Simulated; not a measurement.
Here is an unrelaxed guess for Cs₂MgNiC₆N₆.

```
Cs Mg Ni C N
1.0
     0.00000    5.16200    5.16200
     5.16200    0.00000    5.16200
     5.16200    5.16200    0.00000
Cs Mg Ni C N
2 1 1 6 6
Direct
  0.25000 0.25000 0.25000
  0.75000 0.75000 0.75000
  0.50000 0.50000 0.50000
  0.00000 0.00000 0.00000
  0.81432 0.18568 0.18568
  0.18568 0.81432 0.18568
  0.18568 0.18568 0.81432
  0.18568 0.81432 0.81432
  0.81432 0.18568 0.81432
  0.81432 0.81432 0.18568
  0.70099 0.29901 0.29901
  0.29901 0.70099 0.29901
  0.29901 0.29901 0.70099
  0.29901 0.70099 0.70099
  0.70099 0.29901 0.70099
  0.70099 0.70099 0.29901
```

These are results of DFT PBE, scalar-relativistic, plane waves, PAW, not measurements. Plane waves to 420 eV, a k mesh through Γ of 4×4×4 on the computed 16-atom cell and Gaussian smearing (0.10 eV); collinear spin from starting moments 0.0 0.0 0.0 2.0 0.0 0.0 0.0 0.0 0.0 0.0 0.0 0.0 0.0 0.0 0.0 0.0 μB.

Energies over the elements count from the elements' standard structures at the same level (N₂ as a molecule), with no fitted energy shifts.

Q: Estimate its pressure, forces and energy as it stands.

A: The pressure is 7.0 GPa (it wants to expand), the largest force is 1.19 eV/Å, and the energy is −0.05 eV/atom against the elements. The shortest distance is 1.17 Å.

Q: Is it a good guess?

A: A fair one: relaxing gains about 0.06 eV/atom in 10 ionic steps and ends at −0.107 eV/atom on the finer mesh. The symmetry stays Fm-3m (No. 225). The volume per atom grows by 14.3 %, from 17.2 to 19.6 Å³. The shortest distance stays 1.17 Å (C–N). Conventional cell: a = 10.793 Å. Cs has 12 N at 3.85 Å and 12 C at 3.87 Å; Mg has 6 N at 2.17 Å; Ni is surrounded by 6 C at 2.06 Å; C has 1 N at 1.17 Å, 1 Ni at 2.06 Å, 4 C at 2.91 Å, 1 Mg at 3.34 Å, 4 N at 3.83 Å, 4 Cs at 3.87 Å and 4 N at 3.98 Å; N is surrounded by 1 C at 1.17 Å, 1 Mg at 2.17 Å, 4 N at 3.07 Å, 1 Ni at 3.23 Å, 4 C at 3.83 Å, 4 Cs at 3.85 Å and 4 C at 3.98 Å.

The last run used collinear spin, a 6×6×6 mesh for its 16-atom cell and Gaussian smearing of 0.02 eV. The reference form of C is held partly by dispersion forces, which this level lacks. The magnetic state reached may not be the lowest. The relaxation can't lower the symmetry of the start, and the grade says only how near the guess is to its own end. A structure relaxed within its symmetry needn't be a true minimum.

Wall time of the runs with 16 atoms in the input, where recorded: PBE single point, 30 s; PBE cell relaxation (2 runs), 2.7 to 3.2 min each. They ran on one thread of AMD EPYC 7R13 (Zen 3). Launch command: `dft run input.yaml --threads 1 --pin off --max-ram 2560MiB --backend cpu --events-out ev --progress --plain --runs-dir out`. The times give a sense of scale, and aren't a controlled comparison. The hosts were shared with other jobs. The program was a development build.
